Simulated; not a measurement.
Theory: DFT PBE, scalar-relativistic, plane waves, PAW. All cells share a 420 eV cutoff and Γ-centred k meshes spaced at most about 0.3 Å⁻¹ (2π included). No spin polarisation.

All energies are static (0 K, no zero-point motion).

Two relaxed structures of AlAgC₄N₄:

1.

```
Al Ag C N
1.0
     6.21587    0.00000    0.00000
     0.00000    6.21587    0.00000
     0.00000    0.00000    6.21587
Al Ag C N
1 1 4 4
Direct
  0.00000 0.00000 0.00000
  0.50000 0.50000 0.50000
  0.18318 0.18318 0.18318
  0.18318 0.81682 0.81682
  0.81682 0.18318 0.81682
  0.81682 0.81682 0.18318
  0.29112 0.29112 0.29112
  0.29112 0.70888 0.70888
  0.70888 0.29112 0.70888
  0.70888 0.70888 0.29112
```

2.

```
Al Ag C N
1.0
     5.98491    0.00000    0.00000
     0.00000    5.98491    0.00000
     0.00000    0.00000    5.98491
Al Ag C N
1 1 4 4
Direct
  0.50000 0.50000 0.50000
  0.00000 0.00000 0.00000
  0.20895 0.20895 0.20895
  0.20895 0.79105 0.79105
  0.79105 0.20895 0.79105
  0.79105 0.79105 0.20895
  0.32209 0.32209 0.32209
  0.32209 0.67791 0.67791
  0.67791 0.32209 0.67791
  0.67791 0.67791 0.32209
```

**Question.** Which arrangement of the elements on these sites is preferred, and by what margin?

**Answer.** Cell 2 is lower, by 129 meV/atom. The two share one framework of sites and differ in which element sits where. Cell 1 has space group P-43m (No. 215), 24.0 Å³/atom and a gap of 3.90 eV on its mesh; cell 2 has space group P-43m (No. 215), 21.4 Å³/atom and a gap of 4.24 eV. The shortest distance is 1.16 Å (C–N) in cell 1 and 1.17 Å (C–N) in cell 2. The denser one is the lower, and pressure would at first widen the difference. Even the lower one lies +0.17 eV/atom against the reference forms of the elements (uncorrected), so neither is stable at this level. In cell 1, around Al lie 4 C at 1.97 Å; around Ag lie 4 N at 2.25 Å; C has 1 N at 1.16 Å and 1 Al at 1.97 Å; around N lie 1 C at 1.16 Å and 1 Ag at 2.25 Å. In cell 2, Al is surrounded by 4 N at 1.84 Å; Ag has 4 C at 2.17 Å; C is surrounded by 1 N at 1.17 Å and 1 Ag at 2.17 Å; N has 1 C at 1.17 Å and 1 Al at 1.84 Å. Both come from invented guesses.

Kohn–Sham gaps at this level usually fall short of measured ones. Cells relaxed within their symmetry can be saddle points.
